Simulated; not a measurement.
A crystal relaxed with r2SCAN in a plane-wave code has space group Imm2 (No. 44) and a = 4.101 Å, b = 12.362 Å, c = 5.886 Å.

```json
{"atom": "B", "site": "2a", "x": "0.0000", "y": "0.0000", "z": "0.0041"}
{"atom": "Xx", "site": "2b", "x": "0.5000", "y": "0.0000", "z": "0.7916"}
{"atom": "Ga", "site": "4d", "x": "0.5000", "y": "0.1632", "z": "0.5005"}
{"atom": "Xx", "site": "4d", "x": "0.0000", "y": "0.1518", "z": "0.2267"}
```

With r2SCAN the valence top lies at Γ and the conduction bottom at G₀–X (0.20 of the way from G₀), 0.20 eV higher; the smallest vertical gap, at Γ, is 0.42 eV. The HSE06 gap is indirect, 0.60 eV (Γ to G₀–X (0.20 of the way from G₀)), below the direct gap of 0.86 eV at Γ. With PBE the valence top lies at Γ and the conduction bottom at G₀–X (0.20 of the way from G₀), 0.04 eV higher; the smallest vertical gap, at Γ, is 0.17 eV. (This is within a few times the smearing of 0.02 eV, so the filling near the edges can be smeared.) Meshes: r2SCAN 8×8×8, HSE06 4×4×4, PBE 8×8×8.

Q: Which element is Xx?
A. V
B. Sb
C. P
D. Nb

A: B. Xx is Sb: Ga2BSb3, ordered on the zincblende lattice (Imm2) with 6 atoms a cell. B has 4 Sb at 2.29–2.40 Å; Sb has 2 B at 2.40 Å and 2 Ga at 2.65 Å; Ga has 4 Sb at 2.61–2.65 Å; Sb has 1 B at 2.29 Å and 3 Ga at 2.61–2.65 Å.

(Calculated; spin-unpolarised; the phase may be known or hypothetical.)

No spin-orbit coupling is included; it can move band edges with weight on the heavy atoms by tenths of an eV.

Where an edge lies off the special points, it is a point of the mesh or the k point where a search put PBE's edge or least direct gap, reused for the other functionals, whose own edges may lie a little apart.

Wall time of the runs with 6 atoms in the input: PBE band structure, 28 s; r2SCAN single point, 35 s; PBE relaxation, 1.9 min; r2SCAN relaxation, 3 min; HSE06 single point, 3.5 min. They ran on 4 threads of Arm Neoverse V1. Launch command: `dft run input.yaml --threads 4 --pin off --max-ram 6451MiB --backend cpu --events-out ev --progress --plain --runs-dir out`. This isn't a like-for-like benchmark. The hosts were shared with other jobs. The program was a development build.
